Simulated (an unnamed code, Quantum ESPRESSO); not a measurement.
# C6 chain between two Cu chains: ballistic transmission, part 2 of 4

How well does the junction conduct in the ballistic limit? It is: C6 chain between two Cu chains.

Quantum ESPRESSO 7.5; plane-wave DFT, PBE, GBRV ultrasoft pseudopotentials; cross-check by the unnamed code with PAW datasets.

So far. Step 2 (Self-consistent run): The run needed 39 iterations to bring the estimated error under 1e-07 Ry; the largest force on any atom, held or free, is 2.78 eV/Å.

### 3. Transmission with pwcond.x

Level of this step: transmission by pwcond, lead and junction from one cell; plane-wave DFT, PBE, GBRV ultrasoft pseudopotentials (Quantum ESPRESSO).

prefixt takes both regions from one run: the lead from 0 to bdl, the scattering region from bdl to bds (units of alat). ikind = 1 puts the same lead on both sides. The program's T_tot counts both spins in a run without spin; the tables below give T per spin.

The input, cond.in:

```
&inputcond
  outdir = './out'
  prefixt = 'scf'
  tran_file = 'cond.dat'
  bdl = 0.6133333333
  bds = 4.0710666667
  ikind = 1
  ewind = 4.0
  epsproj = 1e-05
  nz1 = 7
  energy0 = 2.0
  denergy = -0.1
/
1
  0.00000000 0.00000000 1.00000000
41
```

The run is started by

```console
> OMP_NUM_THREADS=1 mpirun -n 4 pwcond.x -in cond.in > cond.out
```

The log of the run:

```text
[banner, memory and clock lines left out]
Program PWCOND v.7.5 starts

          URL

     ./out/scf.save/

     IMPORTANT: XC functional enforced from input :
     Exchange-correlation= PBE
                           (   1   4   3   4   0   0   0)
     Any further DFT definition will be discarded
     Please, verify this is what you really want

     negative rho (up, down):  2.170E-04 0.000E+00
     Reading collected, re-writing distributed wavefunctions

===== INPUT FILE containing all the regions =====

     GEOMETRY:

     lattice parameter (alat)  =      14.1729  a.u.
     the volume                =   11590.1380 (a.u.)^3
     the cross section         =     200.8724 (a.u.)^2
     l of the unit cell        =       4.0711 (alat)
     number of atoms/cell      =           16
     number of atomic types    =            2

     crystal axes: (cart. coord. in units of alat)
               a(1) = (  1.0000  0.0000  0.0000 )
               a(2) = (  0.0000  1.0000  0.0000 )
               a(3) = (  0.0000  0.0000  4.0711 )

   Cartesian axes

     site n.     atom                  positions (alat units)
          1        Cu     tau(  1)=(  0.5000  0.5000  4.0711  )
          2        Cu     tau(  2)=(  0.5000  0.5000  0.3067  )
          3        Cu     tau(  3)=(  0.5000  0.5000  0.6133  )
          4        Cu     tau(  4)=(  0.5000  0.5000  0.9200  )
          5        Cu     tau(  5)=(  0.5000  0.5000  1.2267  )
          6        C      tau(  6)=(  0.5000  0.5000  1.4575  )
          7        C      tau(  7)=(  0.5000  0.5000  1.6215  )
          8        C      tau(  8)=(  0.5000  0.5000  1.8002  )
          9        C      tau(  9)=(  0.5000  0.5000  1.9642  )
         10        C      tau( 10)=(  0.5000  0.5000  2.1429  )
         11        C      tau( 11)=(  0.5000  0.5000  2.3069  )
         12        Cu     tau( 12)=(  0.5000  0.5000  2.5377  )
         13        Cu     tau( 13)=(  0.5000  0.5000  2.8444  )
         14        Cu     tau( 14)=(  0.5000  0.5000  3.1511  )
         15        Cu     tau( 15)=(  0.5000  0.5000  3.4577  )
         16        Cu     tau( 16)=(  0.5000  0.5000  3.7644  )

     nr1s                      =           54
     nr2s                      =           54
     nr3s                      =          216
     nr1sx                     =           54
     nr2sx                     =           54
     nr3sx                     =          216
     nr1                       =           60
     nr2                       =           60
     nr3                       =          240
     nr1x                      =           60
     nr2x                      =           60
     nr3x                      =          240

 _______________________________
  Radii of nonlocal spheres:

     type       ibeta     ang. mom.          radius (alat units)
       Cu         1         0                    0.1102
       Cu         2         0                    0.1102
       Cu         3         1                    0.1102
       Cu         4         1                    0.1102
       Cu         5         2                    0.1102
       Cu         6         2                    0.1102
       C          1         0                    0.0930
       C          2         0                    0.0930
       C          3         1                    0.0930
       C          4         1                    0.0930
----- General information -----

--- T calc. with identical leads (ikind=1) ---

     nrx                       =           54
     nry                       =           54
     nz1                       =            7

     energy0               =         2.0E+00
     denergy               =        -1.0E-01
     nenergy               =         41
     ecut2d                =         3.4E+01
     ewind                 =         4.0E+00
     epsproj               =         1.0E-05

     number of k_|| points=    1
                       cryst. coord.
        k(    1) = (   0.0000000   0.0000000), wk =   1.0000000
----- Information about left/right lead -----

     nocros                   =           18
     noins                    =           18
     norb                     =           54
     norbf                    =          210
     nrz                      =           33

      iorb      type   ibeta   ang. mom.   m       position (alat)
        1        1       1        0        1   taunew(   1)=(  0.5000  0.5000  0.0000)
        2        1       2        0        1   taunew(   2)=(  0.5000  0.5000  0.0000)
        3        1       3        1        1   taunew(   3)=(  0.5000  0.5000  0.0000)
        4        1       3        1        2   taunew(   4)=(  0.5000  0.5000  0.0000)
        5        1       3        1        3   taunew(   5)=(  0.5000  0.5000  0.0000)
        6        1       4        1        1   taunew(   6)=(  0.5000  0.5000  0.0000)
        7        1       4        1        2   taunew(   7)=(  0.5000  0.5000  0.0000)
        8        1       4        1        3   taunew(   8)=(  0.5000  0.5000  0.0000)
        9        1       5        2        1   taunew(   9)=(  0.5000  0.5000  0.0000)
       10        1       5        2        2   taunew(  10)=(  0.5000  0.5000  0.0000)
       11        1       5        2        3   taunew(  11)=(  0.5000  0.5000  0.0000)
       12        1       5        2        4   taunew(  12)=(  0.5000  0.5000  0.0000)
       13        1       5        2        5   taunew(  13)=(  0.5000  0.5000  0.0000)
       14        1       6        2        1   taunew(  14)=(  0.5000  0.5000  0.0000)
       15        1       6        2        2   taunew(  15)=(  0.5000  0.5000  0.0000)
       16        1       6        2        3   taunew(  16)=(  0.5000  0.5000  0.0000)
       17        1       6        2        4   taunew(  17)=(  0.5000  0.5000  0.0000)
       18        1       6        2        5   taunew(  18)=(  0.5000  0.5000  0.0000)
       19        1       1        0        1   taunew(  19)=(  0.5000  0.5000  0.3067)
       20        1       2        0        1   taunew(  20)=(  0.5000  0.5000  0.3067)
       21        1       3        1        1   taunew(  21)=(  0.5000  0.5000  0.3067)
       22        1       3        1        2   taunew(  22)=(  0.5000  0.5000  0.3067)
       23        1       3        1        3   taunew(  23)=(  0.5000  0.5000  0.3067)
       24        1       4        1        1   taunew(  24)=(  0.5000  0.5000  0.3067)
       25        1       4        1        2   taunew(  25)=(  0.5000  0.5000  0.3067)
       26        1       4        1        3   taunew(  26)=(  0.5000  0.5000  0.3067)
       27        1       5        2        1   taunew(  27)=(  0.5000  0.5000  0.3067)
[...]
170        1       6        2        1   taunew( 170)=(  0.5000  0.5000  2.8444)
      171        1       6        2        2   taunew( 171)=(  0.5000  0.5000  2.8444)
      172        1       6        2        3   taunew( 172)=(  0.5000  0.5000  2.8444)
      173        1       6        2        4   taunew( 173)=(  0.5000  0.5000  2.8444)
      174        1       6        2        5   taunew( 174)=(  0.5000  0.5000  2.8444)
      175        1       1        0        1   taunew( 175)=(  0.5000  0.5000  3.1511)
      176        1       2        0        1   taunew( 176)=(  0.5000  0.5000  3.1511)
      177        1       3        1        1   taunew( 177)=(  0.5000  0.5000  3.1511)
      178        1       3        1        2   taunew( 178)=(  0.5000  0.5000  3.1511)
      179        1       3        1        3   taunew( 179)=(  0.5000  0.5000  3.1511)
      180        1       4        1        1   taunew( 180)=(  0.5000  0.5000  3.1511)
      181        1       4        1        2   taunew( 181)=(  0.5000  0.5000  3.1511)
      182        1       4        1        3   taunew( 182)=(  0.5000  0.5000  3.1511)
      183        1       5        2        1   taunew( 183)=(  0.5000  0.5000  3.1511)
      184        1       5        2        2   taunew( 184)=(  0.5000  0.5000  3.1511)
      185        1       5        2        3   taunew( 185)=(  0.5000  0.5000  3.1511)
      186        1       5        2        4   taunew( 186)=(  0.5000  0.5000  3.1511)
      187        1       5        2        5   taunew( 187)=(  0.5000  0.5000  3.1511)
      188        1       6        2        1   taunew( 188)=(  0.5000  0.5000  3.1511)
      189        1       6        2        2   taunew( 189)=(  0.5000  0.5000  3.1511)
      190        1       6        2        3   taunew( 190)=(  0.5000  0.5000  3.1511)
      191        1       6        2        4   taunew( 191)=(  0.5000  0.5000  3.1511)
      192        1       6        2        5   taunew( 192)=(  0.5000  0.5000  3.1511)
      193        1       1        0        1   taunew( 193)=(  0.5000  0.5000  3.4577)
      194        1       2        0        1   taunew( 194)=(  0.5000  0.5000  3.4577)
      195        1       3        1        1   taunew( 195)=(  0.5000  0.5000  3.4577)
      196        1       3        1        2   taunew( 196)=(  0.5000  0.5000  3.4577)
      197        1       3        1        3   taunew( 197)=(  0.5000  0.5000  3.4577)
      198        1       4        1        1   taunew( 198)=(  0.5000  0.5000  3.4577)
      199        1       4        1        2   taunew( 199)=(  0.5000  0.5000  3.4577)
      200        1       4        1        3   taunew( 200)=(  0.5000  0.5000  3.4577)
      201        1       5        2        1   taunew( 201)=(  0.5000  0.5000  3.4577)
      202        1       5        2        2   taunew( 202)=(  0.5000  0.5000  3.4577)
      203        1       5        2        3   taunew( 203)=(  0.5000  0.5000  3.4577)
      204        1       5        2        4   taunew( 204)=(  0.5000  0.5000  3.4577)
      205        1       5        2        5   taunew( 205)=(  0.5000  0.5000  3.4577)
      206        1       6        2        1   taunew( 206)=(  0.5000  0.5000  3.4577)
      207        1       6        2        2   taunew( 207)=(  0.5000  0.5000  3.4577)
      208        1       6        2        3   taunew( 208)=(  0.5000  0.5000  3.4577)
      209        1       6        2        4   taunew( 209)=(  0.5000  0.5000  3.4577)
      210        1       6        2        5   taunew( 210)=(  0.5000  0.5000  3.4577)
 ngper, shell number =          545          70
 ngper, n2d =          545         147
---  E-Ef =    2.0000000  k =    0.0000000   0.0000000
---  ie =          1  ik =          1
 Nchannels of the left tip =            1
 Right moving states:
   k1(2pi/a)   k2(2pi/a)   E-Ef (eV)
  -0.2367778   0.0000629   2.0000000
 Left moving states:
   k1(2pi/a)   k2(2pi/a)   E-Ef (eV)
   0.2367783   0.0000629   2.0000000

 to transmit
 Band j to band i transmissions and reflections:
    j         i     |T_ij|^2    |R_ij|^2

    1 -->     1     0.00000     1.00000
   Total T_j, R_j =    0.00000  1.00000

E-Ef(ev), T(x2 spins) =    2.0000000   0.0000079
---  E-Ef =    1.9000000  k =    0.0000000   0.0000000
---  ie =          2  ik =          1
 Nchannels of the left tip =            1
 Right moving states:
   k1(2pi/a)   k2(2pi/a)   E-Ef (eV)
  -0.2459342   0.0000623   1.9000000
 Left moving states:
   k1(2pi/a)   k2(2pi/a)   E-Ef (eV)
   0.2459348   0.0000623   1.9000000

 to transmit
 Band j to band i transmissions and reflections:
    j         i     |T_ij|^2    |R_ij|^2

    1 -->     1     0.00000     1.00000
   Total T_j, R_j =    0.00000  1.00000

E-Ef(ev), T(x2 spins) =    1.9000000   0.0000081
---  E-Ef =    1.8000000  k =    0.0000000   0.0000000
---  ie =          3  ik =          1
 Nchannels of the left tip =            1
 Right moving states:
   k1(2pi/a)   k2(2pi/a)   E-Ef (eV)
  -0.2551881   0.0000616   1.8000000
 Left moving states:
   k1(2pi/a)   k2(2pi/a)   E-Ef (eV)
   0.2551887   0.0000616   1.8000000

 to transmit
 Band j to band i transmissions and reflections:
    j         i     |T_ij|^2    |R_ij|^2

    1 -->     1     0.00000     1.00000
   Total T_j, R_j =    0.00000  1.00000

E-Ef(ev), T(x2 spins) =    1.8000000   0.0000084
[... further energies and points left out ...]
---  E-Ef =   -1.8000000  k =    0.0000000   0.0000000
---  ie =         39  ik =          1
 Nchannels of the left tip =            0
 Right moving states:
   k1(2pi/a)   k2(2pi/a)   E-Ef (eV)
 Left moving states:
   k1(2pi/a)   k2(2pi/a)   E-Ef (eV)

 to transmit
          E-Ef(ev), T =   -1.8000000   0.0000000
---  E-Ef =   -1.9000000  k =    0.0000000   0.0000000
---  ie =         40  ik =          1
 Nchannels of the left tip =            0
 Right moving states:
   k1(2pi/a)   k2(2pi/a)   E-Ef (eV)
 Left moving states:
   k1(2pi/a)   k2(2pi/a)   E-Ef (eV)

 to transmit
          E-Ef(ev), T =   -1.9000000   0.0000000
---  E-Ef =   -2.0000000  k =    0.0000000   0.0000000
---  ie =         41  ik =          1
 Nchannels of the left tip =            0
 Right moving states:
   k1(2pi/a)   k2(2pi/a)   E-Ef (eV)
 Left moving states:
   k1(2pi/a)   k2(2pi/a)   E-Ef (eV)

 to transmit
          E-Ef(ev), T =   -2.0000000   0.0000000
   T_tot     2.00000      0.79243E-05
   T_tot     1.90000      0.81369E-05
   T_tot     1.80000      0.83579E-05
   T_tot     1.70000      0.85877E-05
   T_tot     1.60000      0.88272E-05
   T_tot     1.50000      0.90783E-05
   T_tot     1.40000      0.93443E-05
   T_tot     1.30000      0.96311E-05
   T_tot     1.20000      0.99479E-05
   T_tot     1.10000      0.10308E-04
   T_tot     1.00000      0.10733E-04
   T_tot     0.90000      0.11250E-04
   T_tot     0.80000      0.11903E-04
   T_tot     0.70000      0.12754E-04
   T_tot     0.60000      0.13901E-04
   T_tot     0.50000      0.15495E-04
   T_tot     0.40000      0.17793E-04
   T_tot     0.30000      0.21224E-04
   T_tot     0.20000      0.26513E-04
   T_tot     0.10000      0.34648E-04
   T_tot    -0.00000      0.44957E-04
   T_tot    -0.10000      0.00000E+00
   T_tot    -0.20000      0.89036E-04
   T_tot    -0.30000      0.61233E-03
   T_tot    -0.40000      0.23744E-02
   T_tot    -0.50000      0.46470E-01
   T_tot    -0.60000      0.00000E+00
   T_tot    -0.70000      0.19765E+01
   T_tot    -0.80000      0.20977E+01
   T_tot    -0.90000      0.13205E+00
   T_tot    -1.00000      0.42229E+01
   T_tot    -1.10000      0.00000E+00
   T_tot    -1.20000      0.00000E+00
   T_tot    -1.30000      0.00000E+00
   T_tot    -1.40000      0.00000E+00
   T_tot    -1.50000      0.00000E+00
   T_tot    -1.60000      0.00000E+00
   T_tot    -1.70000      0.00000E+00
   T_tot    -1.80000      0.00000E+00
   T_tot    -1.90000      0.00000E+00
   T_tot    -2.00000      0.00000E+00

Note: The following floating-point exceptions are signalling: IEEE_UNDERFLOW_FLAG
Note: The following floating-point exceptions are signalling: IEEE_UNDERFLOW_FLAG
Note: The following floating-point exceptions are signalling: IEEE_UNDERFLOW_FLAG
Note: The following floating-point exceptions are signalling: IEEE_UNDERFLOW_FLAG
```

The run finished, but its numbers are not taken as the system's. The fault: channel counts that the second code doesn't bear out, a failure of the reduced basis or of the integration along z.

(Continued in part 3 of 4.)

[Logs are printed without paths, hosts, clocks, repeated set-up lines and the standing remarks that a program may print on its own settings, such as how far it seeks lower states.]

[Hosts, paths, dates, database ids (printed as entryN), source tags and the programs' standing remarks are cut or masked in the printed files.]

[Maps of the electrostatic potential energy from the unnamed code leave out the sawtooth potential of an applied field or a dipole correction, so their vacuum need not be flat; planar profiles and work functions include it.]
